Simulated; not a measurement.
A trial form of ScGa2N3

Computed with DFT PBE, scalar-relativistic, plane waves, PAW. Cutoff 420 eV, Gaussian smearing, Γ-centred meshes. Cell and atoms relax first on a coarse mesh, the cell is then made exact in the group found at 0.06 to 0.08 Å, and last on a converged mesh; the steps can't lower the symmetry of their start. No spin polarisation.

This trial cell of ScGa2N3 was written down by chemical analogy (P3m1, No. 156). Its size is a guess.

```yaml
crystal:
  lattice:
    - [3.35000, 0.00000, 0.00000]
    - [-1.67500, 2.90119, 0.00000]
    - [0.00000, 0.00000, 8.10000]
  atoms:
    - { symbol: Sc, position: [0.00000, 0.00000, 0.00000] }
    - { symbol: Ga, position: [0.66667, 0.33333, 0.66670] }
    - { symbol: Ga, position: [0.33333, 0.66667, 0.33330] }
    - { symbol: N, position: [0.66667, 0.33333, 0.91670] }
    - { symbol: N, position: [0.00000, 0.00000, 0.25000] }
    - { symbol: N, position: [0.33333, 0.66667, 0.58330] }
```

Energies over the elements count from the elements' standard structures at the same level (N₂ as a molecule), with no fitted energy shifts.

**Question.** What does it relax into?

**Answer.** The symmetry stays P3m1 (No. 156). The volume per atom shrinks by 3.1 %, from 13.1 to 12.7 Å³. The shortest distance goes from 2.02 Å (Ga–N and Sc–N) to 1.97 Å (Ga–N). Conventional cell: a = 3.295 Å, c = 8.113 Å. Sc is surrounded by 4 N at 2.05–2.13 Å; Ga on its first site is surrounded by 4 N at 1.97–2.00 Å; Ga on its second site has 4 N at 1.98–2.01 Å; around N on its first site lie 1 Ga at 1.97 Å and 3 Sc at 2.05 Å; around N on its second site lie 3 Ga at 2.01 Å and 1 Sc at 2.13 Å; 1 more site not described.

```
Sc Ga N
1.0
     3.29527    0.00000    0.00000
    -1.64764    2.85379    0.00000
     0.00000    0.00000    8.11281
Sc Ga N
1 2 3
Direct
  0.00000 0.00000 0.99838
  0.66667 0.33333 0.66165
  0.33333 0.66667 0.34037
  0.66667 0.33333 0.90449
  0.00000 0.00000 0.26127
  0.33333 0.66667 0.58383
```

**Question.** How does it come out in energy, and is it a metal?

**Answer.**

- Formation energy: −0.768 eV/atom
- Gap on the 12×12×4 mesh of the 6-atom cell: 1.88 eV

The last run used Gaussian smearing of 0.02 eV. Kohn–Sham gaps at this level usually fall short of measured ones. A later test with randomly moved atoms came back to the same energy, though modes that don't fit the test's cell weren't probed. Another cell of the same search, in Cmc2_1, lies 42 meV/atom lower, so this cell isn't the stable form at this level.

Run times: 3 of the runs behind this (PBE cell relaxation; inputs of 6 to 12 atoms) needed 13 s to 4.7 min of wall time each, on one thread of AMD EPYC 7R43 (Zen 3). Launch command: `dft run input.yaml --threads 1 --pin off --max-ram 2560MiB --backend cpu --events-out ev --progress --plain --runs-dir out`. The hosts were shared, and the program was a development build.
